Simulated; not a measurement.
Elements on the sites of an ideal bcc lattice, at a guessed lattice constant:

```yaml
crystal:
  lattice:
    - [-3.05337, -3.05337, 3.05337]
    - [-3.05337, 3.05337, -3.05337]
    - [1.52668, -4.58005, -4.58005]
  atoms:
    - { symbol: Ti, position: [0.16667, 0.66667, 0.66667] }
    - { symbol: Ti, position: [0.83333, 0.83333, 0.33333] }
    - { symbol: Ti, position: [0.33333, 0.33333, 0.33333] }
    - { symbol: Ti, position: [0.50000, 0.50000, 0.00000] }
    - { symbol: V, position: [0.66667, 0.16667, 0.66667] }
    - { symbol: V, position: [0.33333, 0.83333, 0.33333] }
    - { symbol: V, position: [0.83333, 0.33333, 0.33333] }
    - { symbol: V, position: [0.00000, 0.00000, 0.00000] }
    - { symbol: Cr, position: [0.66667, 0.66667, 0.66667] }
    - { symbol: Cr, position: [0.16667, 0.16667, 0.66667] }
    - { symbol: Cr, position: [0.00000, 0.50000, 0.00000] }
    - { symbol: Cr, position: [0.50000, 0.00000, 0.00000] }
```

Cell and atoms were relaxed without symmetry on coarser meshes and computed once more. The calculation used DFT PBE, scalar-relativistic, plane waves, PAW.

Cutoff 420 eV; k points 5×6×5 on the computed 12-atom cell (Γ-centred); Gaussian smearing, width 0.10 eV; no spin polarisation.

The relaxation ran on 3×3×2 (shifted) k points with a smearing of 0.1 eV, from sites shaken by 0.02 Å.

Question: What does the relaxation give?

Answer: A volume of 13.91 Å³/atom and no gap on the mesh. The atoms leave their sites by 0.13 Å (root mean square) and 0.22 Å at most, and the cell stretches by up to 3.7 % at fixed volume.

```xyz
12
Lattice="-3.0312 -3.1543 3.1105 -3.0356 3.1093 -3.1599 1.4458 -4.3773 -4.3813" Properties=species:S:1:pos:R:3 pbc="T T T"
Ti   -1.5658   -1.3901   -4.5445
Ti   -4.5943   -1.5765   -1.6072
Ti   -1.5117   -1.5934   -1.5845
Ti   -1.5956   -4.3277   -4.3483
V    -1.5686   -4.5633   -1.4324
V    -3.0849    0.2321   -2.9017
V    -3.0320   -2.8973    0.2221
V    -4.6275   -4.3218   -4.3452
Cr   -3.1325   -2.9934   -3.0254
Cr   -0.0005   -2.9841   -2.9985
Cr   -4.5085   -1.6182    1.5085
Cr   -1.5530   -1.5941    1.5277
```

The final mesh leaves forces up to 0.13 eV/Å and stresses up to 0.7 GPa: the relaxation ran on a coarser mesh, so the cell's shape, its bonds and its energy belong partly to that mesh.

The k mesh is coarse. Spin polarisation was left out, and a magnetic state may lie lower.

Cost: 2 runs of about 11 core-minutes in all (earlier runs that led there not counted), on Intel Xeon 6975P-C (Granite Rapids) (shared hosts).